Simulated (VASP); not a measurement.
# Ge: STM pictures by Tersoff and Hamann

Ge, sheet, 2 atoms in the cell. PBE, Tersoff-Hamann STM maps; PAW potentials Ge_d (PBE set).

## Input

INCAR.step1:
```
PREC = Accurate
ENCUT = 750
EDIFF = 1E-8
ISMEAR = 0
SIGMA = 0.05
LASPH = T
LREAL = F
ALGO = Normal
NELM = 120
LWAVE = T
LCHARG = F
NBANDS = 27
KPAR = 2
GGA = PE
```

INCAR.step2, as INCAR.step1 but for:
```
- LWAVE = T
- KPAR = 2
+ ISTART = 1
+ LWAVE = F
+ LPARD = T
+ NBMOD = -3
+ EINT = -0.5 0
```

INCAR.step3, as INCAR.step2 but for:
```
- EINT = -0.5 0
+ EINT = 0 0.5
```

INCAR.step4 to INCAR.step5 change the same tag again: EINT = -1 0, 0 1.

KPOINTS:
```
Automatic mesh
0
Gamma
  22 22 1
  0 0 0
```

POSCAR:
```
Ge
1.0
    4.0504045371      0.0000000000      0.0000000000
    2.0252022685      3.5077532247      0.0000000000
    0.0000000000      0.0000000000     16.6882282468
Ge
2
Direct
    0.0000000000      0.0000000000      0.5206201712
    0.6666666667      0.6666666667      0.4793798288
```

Commands (each step's output is kept before the next begins):
```
cat potpaw_PBE.64/Ge_d/POTCAR > POTCAR
cp INCAR.step1 INCAR
mpirun -np 2 vasp_std > vasp.out
cp INCAR.step2 INCAR
mpirun -np 1 vasp_std > vasp.out
mv PARCHG PARCHG.sample_bias_-0.5_V
cp INCAR.step3 INCAR
mpirun -np 1 vasp_std > vasp.out
mv PARCHG PARCHG.sample_bias_+0.5_V
cp INCAR.step4 INCAR
mpirun -np 1 vasp_std > vasp.out
mv PARCHG PARCHG.sample_bias_-1_V
cp INCAR.step5 INCAR
mpirun -np 1 vasp_std > vasp.out
mv PARCHG PARCHG.sample_bias_+1_V
```

## Result

STM maps: mean density at the tip's height over the top atom, largest over smallest, height range of the constant-current surface, and where the map is brightest:

| Picture | Height (Å) | Mean (e/Å³) | Contrast | Corrugation (Å) | Brightest near |
|---|---|---|---|---|---|
| sample bias -0.5 V | 2 | 2.50e-04 | 101.48 | – | Ge at 0.0 Å |
| sample bias -0.5 V | 3 | 1.82e-05 | 40.70 | – | Ge at 0.0 Å |
| sample bias -0.5 V | 4 | 1.09e-06 | 23.09 | 1.25 | Ge at 0.0 Å |
| sample bias +0.5 V | 2 | 3.95e-04 | 47.80 | – | Ge at 0.0 Å |
| sample bias +0.5 V | 3 | 3.03e-05 | 18.15 | 1.33 | Ge at 0.0 Å |
| sample bias +0.5 V | 4 | 1.96e-06 | 9.36 | 0.88 | Ge at 0.0 Å |
| sample bias -1 V | 2 | 9.46e-04 | 54.51 | – | Ge at 0.0 Å |
| sample bias -1 V | 3 | 6.89e-05 | 21.39 | 1.43 | Ge at 0.0 Å |
| sample bias -1 V | 4 | 4.22e-06 | 11.67 | 0.97 | Ge at 0.0 Å |
| sample bias +1 V | 2 | 1.95e-03 | 10.83 | 1.29 | Ge at 0.0 Å |
| sample bias +1 V | 3 | 1.70e-04 | 9.66 | 0.81 | Ge at 0.0 Å |
| sample bias +1 V | 4 | 1.29e-05 | 9.97 | 0.85 | Ge at 0.0 Å |

Constant-height map, sample bias -0.5 V, 2 Å over the top atom, scaled to its maximum; rows along a, columns along b:

| 0 | 1 | 2 | 3 | 4 | 5 | 6 | 7 | 8 | 9 | 10 | 11 |
|---|---|---|---|---|---|---|---|---|---|---|---|
| 1.00 | 0.91 | 0.69 | 0.45 | 0.27 | 0.17 | 0.14 | 0.17 | 0.27 | 0.45 | 0.69 | 0.91 |
| 0.91 | 0.75 | 0.51 | 0.30 | 0.17 | 0.10 | 0.10 | 0.17 | 0.30 | 0.51 | 0.75 | 0.91 |
| 0.69 | 0.51 | 0.32 | 0.17 | 0.08 | 0.05 | 0.08 | 0.17 | 0.32 | 0.51 | 0.69 | 0.76 |
| 0.45 | 0.30 | 0.17 | 0.07 | 0.03 | 0.03 | 0.07 | 0.17 | 0.30 | 0.45 | 0.56 | 0.56 |
| 0.27 | 0.17 | 0.08 | 0.03 | 0.01 | 0.03 | 0.08 | 0.17 | 0.27 | 0.37 | 0.41 | 0.37 |
| 0.17 | 0.10 | 0.05 | 0.03 | 0.03 | 0.05 | 0.10 | 0.17 | 0.24 | 0.29 | 0.29 | 0.24 |
| 0.14 | 0.10 | 0.08 | 0.07 | 0.08 | 0.10 | 0.14 | 0.19 | 0.23 | 0.25 | 0.23 | 0.19 |
| 0.17 | 0.17 | 0.17 | 0.17 | 0.17 | 0.17 | 0.19 | 0.21 | 0.22 | 0.22 | 0.21 | 0.19 |
| 0.27 | 0.30 | 0.32 | 0.30 | 0.27 | 0.24 | 0.23 | 0.22 | 0.22 | 0.22 | 0.23 | 0.24 |
| 0.45 | 0.51 | 0.51 | 0.45 | 0.37 | 0.29 | 0.25 | 0.22 | 0.22 | 0.25 | 0.29 | 0.37 |
| 0.69 | 0.75 | 0.69 | 0.56 | 0.41 | 0.29 | 0.23 | 0.21 | 0.23 | 0.29 | 0.41 | 0.56 |
| 0.91 | 0.91 | 0.76 | 0.56 | 0.37 | 0.24 | 0.19 | 0.19 | 0.24 | 0.37 | 0.56 | 0.76 |

Limits: the tip is a point and the surface isn't relaxed.

VASP 6.6.1 took 210 s on 2 cores (Intel Xeon 6975P-C (Granite Rapids)), a shared host.
